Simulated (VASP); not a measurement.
# Mg2Sn in VASP 6.6.1, relaxation

INCAR

```
ISMEAR = -1
GGA = CA
ISIF = 3
EDIFF = 1E-7
PREC = Accurate
LASPH = .TRUE.
EDIFFG = -5E-3
AMIX = 2
SIGMA = 0.02
NELM = 71
NBANDS = 16
NSW = 30
IMIX = 1
LWAVE = .FALSE.
LREAL = .FALSE.
IBRION = 2
BMIX = 0.0001
LCHARG = .FALSE.
ENCUT = 600
```

KPOINTS

```
KPOINTS created by Atomic Simulation Environment
0
Gamma
6 6 6
0 0 0
```

POSCAR

```
Sn Mg
 1.0000000000000000
    -0.0000000000000000    3.4073116633439788    3.4073116633439788
     3.4073116633439788   -0.0000000000000000    3.4073116633439788
     3.4073116633439788    3.4073116633439788   -0.0000000000000000
 Sn  Mg
   1   2
Cartesian
  0.0000000000000000  0.0000000000000000 -0.0000000000000000
  1.7036558316719894  1.7036558316719894  1.7036558316719894
  5.1109674950159683  5.1109674950159683  5.1109674950159683
```

The recommended LDA PAW datasets give the neutral cell 18 valence electrons.

Command

```
mpirun -np 1 vasp_std
```

OSZICAR

```
N       E                     dE             d eps       ncg     rms          rms(c)
DAV:   1     0.948480619851E+02    0.94848E+02   -0.90944E+03   512   0.126E+03
DAV:   2    -0.120389661033E+01   -0.96052E+02   -0.92799E+02   552   0.304E+02
DAV:   3    -0.903527717585E+01   -0.78314E+01   -0.77926E+01   656   0.763E+01
DAV:   4    -0.924156837028E+01   -0.20629E+00   -0.20627E+00   648   0.135E+01
DAV:   5    -0.924943383595E+01   -0.78655E-02   -0.78654E-02   768   0.236E+00    0.333E+00
DAV:   6    -0.115189319809E+02   -0.22695E+01   -0.12005E+01   616   0.145E+01    0.628E+00
DAV:   7    -0.333465565989E+02   -0.21828E+02   -0.11092E+02   592   0.859E+01    0.153E+01
DAV:   8    -0.402002136959E+03   -0.36866E+03   -0.26884E+03   784   0.248E+02    0.833E+01
DAV:   9    -0.674991041896E+04   -0.63479E+04   -0.59432E+04   856   0.108E+03    0.627E+02
DAV:  10    -0.167755063095E+05   -0.10026E+05   -0.93928E+04   816   0.146E+03    0.123E+03
DAV:  11    -0.333866677569E+05   -0.16611E+05   -0.15027E+05   920   0.801E+02    0.287E+03
```

Standard output (part)

```
POSCAR found type information on POSCAR SnMg
 POSCAR found :  2 types and       3 ions
 LDA part: xc-table for (Slater(with rela. corr.)+CA(PZ))
 , standard interpolation
 POSCAR, INCAR and KPOINTS ok, starting setup
 WAVECAR not read
 entering main loop
|     EEEEEEE  RRRRRR   RRRRRR   OOOOOOO  RRRRRR      ###     ###     ###     |
|     E        R     R  R     R  O     O  R     R     ###     ###     ###     |
|     E        R     R  R     R  O     O  R     R     ###     ###     ###     |
|     EEEEE    RRRRRR   RRRRRR   O     O  RRRRRR       #       #       #      |
|     E        R    R   R    R   O     O  R    R      ###     ###     ###     |
|     EEEEEEE  R     R  R     R  OOOOOOO  R     R     ###     ###     ###     |
|     ERROR FEXCP: supplied Exchange-correletion table                        |
|      is too small, maximal index : 4516                                     |
|       ---->  I REFUSE TO CONTINUE WITH THIS SICK JOB ... BYE!!! <----       |
```

VASP stopped with an error.

**Question.** Why shouldn't this run be trusted?

**Answer.** Mixing far too strong. VASP stopped with an error.

Cost: the VASP run behind this (3 atoms in its input) lasted 23 s of wall time on one MPI rank of Intel Xeon Platinum 8488C. The host was shared with other jobs, which can slow a run.
